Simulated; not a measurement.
# FeBiO3 under strain — 57Fe Mössbauer parameters

Cell: a measured structure from the Crystallography Open Database (COD), relaxed with PBE at fixed cell and then changed (z compressed by 3 %, ions relaxed).

```xyz
10
Lattice="5.5769 0.0000 0.0000 -2.7883 4.8299 0.0000 -0.0001 -3.2192 4.4790" Properties=species:S:1:pos:R:3 pbc="T T T"
Fe    1.5630    1.4099    3.5330
Fe   -1.2254    3.0195    1.2935
Bi    4.3514   -0.2003    2.1509
Bi    1.5629   -1.8099    4.3904
O     3.2395    1.8945    2.6822
O     0.3052    2.6195    2.6820
O     0.0324    4.2291    0.4425
O     1.1444   -0.2841    2.6820
O    -0.8069    1.3254    0.4425
O     2.6750    3.5041    0.4427
```

Atom numbers follow the list; atoms alike are taken as one site, whose name carries the number of the first.

Method: Kohn–Sham DFT, PBE, plane waves and PAW, scalar-relativistic, collinear spin, 420 eV cutoff, Γ-centred 7×8×7 k-points, Fermi–Dirac smearing 0.02 eV. Start moments as typed (μB): 5 on each Fe, none on the rest. The program fits them to the shells of the files, so those used differ somewhat.

Isomer shifts (against α-Fe) follow from the electron density at the nucleus, δ = α(ρ − ρ₀), with α = -0.366 mm s⁻¹ a₀³ and ρ₀ = 14904.00 a₀⁻³ from a line fitted to 10 measured compounds at this level of theory (rms miss 0.11 mm/s). ΔE_Q = ½eQV_zz(1 + η²/3)^½ with Q = 0.160 b for the 14.4 keV state. B_c is the Fermi-contact field along the atom's own moment; orbital and dipolar fields are not included.

Question: What would the 57Fe spectrum's parameters be?

Answer: 

```
site  atoms         first shell  ρ − ρ₀ (a₀⁻³)  δ (mm/s)  ΔE_Q (mm/s)     η  |m| (μB)  B_c (T)
  Fe   1, 2  6 O at 1.94–2.11 Å          -1.51      0.55         0.48  0.00      3.42    -33.6
```



The moments were started parallel, and the run ended with some of them reversed. With these PAW files V_zz is typically within 2 to 3 % of all-electron values, but misses above 10 % occur on Fe. At this changed cell the PBE pressure is 6 GPa. The magnetic order is the one that the run reached from its start moments, not necessarily the measured one. Semilocal functionals underestimate the core's spin polarisation, so contact fields of ionic iron come out too small in magnitude.

Cost: the run behind this (10 atoms in its input) took 2.5 min of wall time on 4 threads of AMD EPYC 9R45 (Zen 5), with a peak memory of 3.1 GiB. Launch command: `dft run input.yaml --threads 4 --pin off --max-ram 8192MiB --backend cpu --events-out ev --progress --plain --runs-dir out`. The host was shared with other jobs. The program was a development build.
